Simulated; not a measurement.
Suppose CsAlZnC6N6 takes space group F-43m (No. 216), with Cs on 4c; Al on 4a; Zn on 4b; C on 24f; N on 24f. A trial structure of CsAlZnC6N6 was built thus: cyanide-bridged rock-salt net of two metals, 1 guest cations a cell.

Level of theory: DFT PBE, scalar-relativistic, plane waves, PAW. Cutoff 420 eV, Γ-centred mesh, Gaussian smearing, no spin polarisation.

Energies over the elements count from the elements' standard structures at the same level (N₂ as a molecule), with no fitted energy shifts.

**Question.** Which cell and coordinates does it relax to?

**Answer.**

Space group F-43m (No. 216). a = 10.822 Å, b = 10.822 Å, c = 10.822 Å, α = 90.00°, β = 90.00°, γ = 90.00°
```csv
atom,site,symmetry,x,y,z
Cs,4c,-43m,0.2500,0.2500,0.2500
Al,4a,-43m,0.0000,0.0000,0.0000
Zn,4b,-43m,0.5000,0.0000,0.0000
C,24f,2.mm,0.1932,0.0000,0.0000
N,24f,2.mm,0.3009,0.0000,0.0000
```

Cs is surrounded by 12 N at 3.87 Å and 12 C at 3.88 Å; Al is surrounded by 6 C at 2.09 Å; Zn has 6 N at 2.15 Å; C is surrounded by 1 N at 1.17 Å, 1 Al at 2.09 Å, 4 C at 2.96 Å, 1 Zn at 3.32 Å, 4 N at 3.87 Å, 2 Cs at 3.88 Å and 4 N at 3.96 Å; N has 1 C at 1.17 Å, 1 Zn at 2.15 Å, 4 N at 3.05 Å, 1 Al at 3.26 Å, 2 Cs at 3.87 Å, 4 C at 3.87 Å and 4 C at 3.96 Å. Another local minimum with the same sites may exist.

**Question.** And its energy and gap?

**Answer.** The energy over the elements is +0.066 eV/atom and the gap on the 4×4×4 mesh of the 15-atom cell is 4.69 eV. A positive value: parting into the elements would lower its energy.

The last run used Gaussian smearing of 0.02 eV. Kohn–Sham gaps at this level usually fall short of measured ones. The reference form of C is held partly by dispersion forces, which this level lacks. Symmetry constrained the relaxation, so the result can be a saddle point.

Wall-clock times with 15 atoms in the input, where recorded: PBE single point, 3.1 s; PBE cell relaxation (2 runs), 17 to 31 s each. They ran on one thread of AMD EPYC 9R45 (Zen 5). Launch command: `dft run input.yaml --threads 1 --pin off --max-ram 2560MiB --backend cpu --events-out ev --progress --plain --runs-dir out`. The times give a sense of scale, and aren't a controlled comparison. The hosts were shared with other jobs. The program was a development build.
